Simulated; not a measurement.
Theory: DFT PBE, scalar-relativistic, plane waves, PAW. Settings: cutoff 420 eV, Γ-centred meshes spaced at most about 0.3 Å⁻¹, and about 0.25 Å⁻¹ or finer for metals (2π included), Gaussian smearing. No spin polarisation.

Temperature and zero-point effects are left out.

Two forms of Ge6Mo2W were relaxed alike.

A.

```xyz
9
Lattice="-1.6695 1.6695 12.4300 1.6695 -1.6695 12.4300 1.6695 1.6695 -12.4300" Properties=species:S:1:pos:R:3 pbc="T T T"
Ge    0.0000    0.0000    2.8067
Ge    0.0000    0.0000   19.3756
Ge    0.0000    0.0000   11.0805
Ge    0.0000    0.0000    5.4845
Ge    0.0000    0.0000   22.0534
Ge    0.0000    0.0000   13.7796
Mo    0.0000    0.0000   16.5708
Mo    0.0000    0.0000    8.2893
W     0.0000    0.0000    0.0000
```

B.

```xyz
9
Lattice="0.0000 4.1436 7.0831 2.3607 0.0000 7.0831 2.3607 4.1436 0.0000" Properties=species:S:1:pos:R:3 pbc="T T T"
Ge    2.3607    5.4861    4.7197
Ge    2.3607    5.4861    9.4466
Ge    2.3607    1.3425    7.0831
Ge    2.3607    2.8011    4.7197
Ge    2.3607    2.8011    9.4466
Ge    2.3607    6.9447    7.0831
Mo    2.3607    4.1436   11.8009
Mo    2.3607    4.1436    2.3654
W     2.3607    4.1436    7.0831
```

Task: Which placement of the atoms is lower in energy, and by how much?

Result: They are level within the accuracy (under 1 meV/atom apart). The two share one framework of sites and differ in which element sits where. A has space group I4/mmm (No. 139), 15.4 Å³/atom and no gap on its mesh; B has space group Fmmm (No. 69), 15.4 Å³/atom and no gap. Counting Ge atoms around Mo and W (those within 1.25 times the shortest such distance or 1.15 times the sum of covalent radii), A and B both have Mo 10, W 10. In A, Ge on its first site has 5 Ge at 2.68–2.77 Å, 4 Mo at 2.71 Å, 1 W at 2.81 Å and 4 Ge at 3.34 Å; Mo has 10 Ge at 2.71–2.80 Å and 4 Mo at 3.34 Å; W has 10 Ge at 2.72–2.81 Å and 4 W at 3.34 Å; 2 more sites not described. In B, Ge on a site of symmetry m is surrounded by 5 Ge at 2.69–2.78 Å, 4 Mo at 2.71–2.80 Å, 1 W at 2.72 Å and 4 Ge at 3.34 Å; Mo is surrounded by 10 Ge at 2.71–2.80 Å, 2 Mo at 3.33 Å and 2 W at 3.34 Å; W has 10 Ge at 2.72–2.80 Å and 4 Mo at 3.34 Å; 1 more site not described. Both come from invented guesses.

The k mesh leaves some 4 meV/atom of noise in the energy of each metallic cell. These runs have no spin–orbit coupling, which can matter for W. Cells relaxed within their symmetry can be saddle points.
